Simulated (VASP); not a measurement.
# MoS₂: convergence, relaxation of the cell

MoS₂, R3m (no. 160), 3 atoms in the cell. R2SCAN with rVV10; PAW potentials Mo_sv, S (PBE set). VASP 6.6.1. The cell is changed on purpose: volume scaled by 1.06.

Wanted: cell volume within 1 %; lattice lengths within 0.4 %; shortest distances from each atom, periodic images included within 0.02 Å.

What the run is for: cell; Relaxation passes: 2.

## Plane-wave cutoff (eV)

| Plane-wave cutoff (eV) | Cell volume (Å³) | Lattice lengths, largest deviation against the largest value | Shortest distances from each atom, periodic images included, largest deviation (Å) | Time (s) |
|---|---|---|---|---|
| 260 | 52.15 | 1.9 % | 0.004 | 3426 |
| 300 | 53.65 | 0.12 % | 0.000 | 3689 |
| 340 (reference) | 53.56 | 0 % | 0.000 | 3637 |

## Question

The rows run from the loosest to the tightest. For each series: choose the loosest value from which every tighter one stays within half of the tolerance.

## Answer

- Plane-wave cutoff (eV): 300

## The input

INCAR.step1:
```
  METAGGA = R2SCAN
  LUSE_VDW = T
  IVDW_NL = 2
  BPARAM = 11.95
  CPARAM = 0.0093
  ISMEAR = 0
  SIGMA = 0.03
  LWAVE = F
  LCHARG = F
  NSW = 80
  PREC = Accurate
  LASPH = T
  LREAL = F
  ALGO = Normal
  EDIFF = 1E-6
  NELM = 120
  GGA_COMPAT = F
  IBRION = 2
  ISIF = 3
  EDIFFG = -0.005
  NELMIN = 4
  ENCUT = 300
  EFERMI = MIDGAP
  LMIXTAU = T
  KPAR = 8
  POTIM = 0.5
```

INCAR.step3, as INCAR.step1 but for:
```
- NSW = 80
- IBRION = 2
- ISIF = 3
- EDIFFG = -0.005
- NELMIN = 4
- POTIM = 0.5
+ ISIF = 2
```

KPOINTS:
```
Automatic mesh
0
Gamma
  6 6 6
  0 0 0
```

POSCAR.step1:
```
MoS2
1.0
    1.6109882594      0.9301045052      6.2706188579
   -1.6109882594      0.9301045052      6.2706188579
    0.0000000000     -1.8602090104      6.2706188579
Mo S
1 2
Direct
    0.0000000000      0.0000000000      0.0000000000
    0.4170000000      0.4170000000      0.4170000000
    0.2500000000      0.2500000000      0.2500000000
```

Commands (each step's output is kept before the next begins):
```
cat potpaw_PBE.64/Mo_sv/POTCAR potpaw_PBE.64/S/POTCAR > POTCAR
cp INCAR.step1 INCAR
cp POSCAR.step1 POSCAR
mpirun -np 8 vasp_std > vasp.out
cp CONTCAR POSCAR
mpirun -np 8 vasp_std > vasp.out
cp CONTCAR POSCAR
cp INCAR.step3 INCAR
mpirun -np 8 vasp_std > vasp.out
```

The chosen input took VASP 6.6.1 3689 s on 8 cores (Intel Xeon Platinum 8375C @ 2.90GHz (Ice Lake)), a shared host.

## An input that fails: cutoff far too low, on coarse grids (PREC = Low)

It runs to its end, but against the unchanged starting input it is off by 27 % in the cell volume, 14 % in the lattice lengths, 0.367 Å in the shortest distances from each atom, periodic images included.

Changes against the starting input:
```
(all steps)
- PREC = Accurate
- NELM = 120
- ENCUT = 390
+ PREC = Low
+ NELM = 67
+ ENCUT = 180
```
